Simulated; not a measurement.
This trial cell of Al2InN3 was written down by chemical analogy (I-4m2, No. 119). Its size is a guess.

```
CELL_PARAMETERS angstrom
-1.67500 1.67500 7.10000
1.67500 -1.67500 7.10000
1.67500 1.67500 -7.10000
ATOMIC_POSITIONS crystal
Al 0.66670 0.66670 0.00000
Al 0.33330 0.33330 0.00000
In 0.00000 0.00000 0.00000
N 0.41670 0.91670 0.50000
N 0.08330 0.58330 0.50000
N 0.75000 0.25000 0.50000
```

Method: DFT PBE, scalar-relativistic, plane waves, PAW. Cutoff 420 eV, Gaussian smearing, Γ-centred meshes. Cell and atoms relax first on a coarse mesh, the cell is then made exact in the group found at 0.06 to 0.08 Å, and last on a converged mesh; the steps can't lower the symmetry of their start. No spin polarisation.

A guess keeps its type if space group and coordination stay and the shape of the cell changes little (axis ratios within about 15 %, angles within 6°); the volume may change.

Question: Does this structure survive the relaxation?

Answer: It keeps its type. The symmetry stays I-4m2 (No. 119). The volume per atom shrinks by 7.7 %, from 13.3 to 12.3 Å³. The shortest distance goes from 2.05 Å (Al–N and In–N) to 1.92 Å (Al–N). The ratio c/a of the conventional cell changes by a factor of 1.01. Counting neighbours within 15 % of an atom's shortest distance, the start has Al 4, In 4, N 4 and the end Al 4, In 4, N 4.

Energies over the elements count from the elements' standard structures at the same level (N₂ as a molecule), with no fitted energy shifts.

Question: At what energy does it end?

Answer: −0.798 eV/atom.

The last run used a 12×12×12 mesh for its 6-atom cell and Gaussian smearing of 0.02 eV. A structure relaxed within its symmetry needn't be a true minimum. Another cell of the same search, in Cmc2_1, lies 64 meV/atom lower, so this cell isn't the stable form at this level.

Time and hardware: 3 of the runs behind this (PBE cell relaxation; inputs of 6 to 12 atoms) took 31 s to 2.9 min of wall time each, on one thread of Intel Xeon at 2.5 GHz (Skylake/Cascade Lake). Launch command: `dft run input.yaml --threads 1 --pin off --max-ram 2560MiB --backend cpu --events-out ev --progress --plain --runs-dir out`. The hosts were shared with other jobs. The program was a development build.
